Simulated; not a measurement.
The elements of this relaxed trial crystal are hidden behind letters.

```
lattice vectors (Å)
   6.5686    0.0000    0.0000
   0.0000    6.5686    0.0000
   0.0000    0.0000    6.0623
fractional positions
X 0.7576 0.3721 0.0000
X 0.2424 0.6279 0.0000
X 0.3721 0.2424 0.0000
X 0.2424 0.3721 0.5000
X 0.7576 0.6279 0.5000
X 0.6279 0.7576 0.0000
X 0.6279 0.2424 0.5000
X 0.3721 0.7576 0.5000
Z 0.0000 0.0000 0.7500
Z 0.0000 0.0000 0.2500
Q 0.5000 0.5000 0.7500
Q 0.5000 0.5000 0.2500
```

Theory: DFT PBE, scalar-relativistic, plane waves, PAW. Plane waves to 420 eV, a 6×6×6 mesh through Γ for the 12-atom cell and 0.10 eV Gaussian smearing; no spin polarisation.

* Space group: P4/mcc (No. 124)
* Conventional cell: a = 6.569 Å, c = 6.062 Å
* Volume per atom: 21.80 Å³
* Density: 1.71 g/cm³
* Energy over the elements: −0.43 eV/atom
* Gap on the 6×6×6 mesh of the 12-atom cell: 0 eV (a metal)

Energies are uncorrected and count from the elements' standard states at the same level.

**Question.** X is an s-block element of period 3, Z is a p-block element of period 3 and Q is a p-block element of period 2. Which elements are they?

**Answer.** X = Na, Z = Al, Q = O, so the formula is Na4AlO. Density times volume gives a mean mass of 1.71 × 21.80/1.6605 = 22.4 u per atom, and this set has 22.5 u. Na is surrounded by 2 O at 2.42 Å, 2 Na at 2.67 Å, 2 Na at 3.26 Å, 2 Al at 3.29 Å, 3 Na at 3.47–3.60 Å and 1 Na at 3.78 Å; Al is surrounded by 2 Al at 3.03 Å and 8 Na at 3.29 Å; around O lie 8 Na at 2.42 Å and 2 O at 3.03 Å. Other sets within the hints have nearly the same mass, so mass alone doesn't settle it; this one was computed.

A structure relaxed within its symmetry needn't be a true minimum. Another cell of the same search, in P-1, lies 189 meV/atom lower, so this cell isn't the stable form at this level.

Wall time of the runs with 12 atoms in the input, where recorded: PBE single point (2 runs), 77 to 86 s each; PBE cell relaxation (3 runs), 76 s to 12 min each. They ran on one thread of Intel Xeon at 2.7 GHz. Launch command: `dft run input.yaml --threads 1 --pin off --max-ram 2560MiB --backend cpu --events-out ev --progress --plain --runs-dir out`. The times give a sense of scale, and aren't a controlled comparison. The hosts were shared, and the program was a development build.
